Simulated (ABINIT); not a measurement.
The system is Al2BP.

```
Al B P
1.0
     3.43099    0.00000    0.00000
    -1.71550    2.97133    0.00000
     0.00000    0.00000    6.67475
Al B P
2 1 1
Cartesian
  0.0000 1.9809 6.2071
  1.7155 0.9904 3.1604
  0.0000 1.9809 4.1291
  1.7155 0.9904 0.7936
```

The cell was built by a generator and needn't be a form met in nature.

Base run:

| Property | Result |
| --- | --- |
| Program | ABINIT 10.8.3 (patched build) |
| Functional | PBEsol |
| Potentials or basis | PseudoDojo NC SR PBEsol v0.4.1 standard |
| Cutoff | 925 eV |
| k mesh | 7 × 7 × 3 |
| Occupations | fermi-dirac, width 0.05 eV |
| Spin | no spin polarisation |

Its results: band gap on the k mesh none (metal or under the smearing width); pressure 0.6 GPa; largest force 0.072 eV/Å.

Task: The run is repeated on the same cell with these changes: functional from PBEsol to PBE; potentials or basis from PseudoDojo NC SR PBEsol v0.4.1 standard to PseudoDojo NC SR PBE v0.5 standard; cutoff from 925 eV to 1034 eV. What comes out?

Result: Band gap on the k mesh none (metal or under the smearing width); pressure 2.4 GPa; largest force 0.060 eV/Å.

Not every run made on this cell is shown here.

Wall-clock times with 4 atoms in the input: PBEsol single point, 71 s on one thread of Intel Xeon Platinum 8488C (Sapphire Rapids); PBE single point, 81 s on one thread of AMD EPYC 7R43 (Zen 3). Launch command: `abinit run.abi > log 2>&1`. This isn't a like-for-like benchmark. The hosts were shared with other jobs.
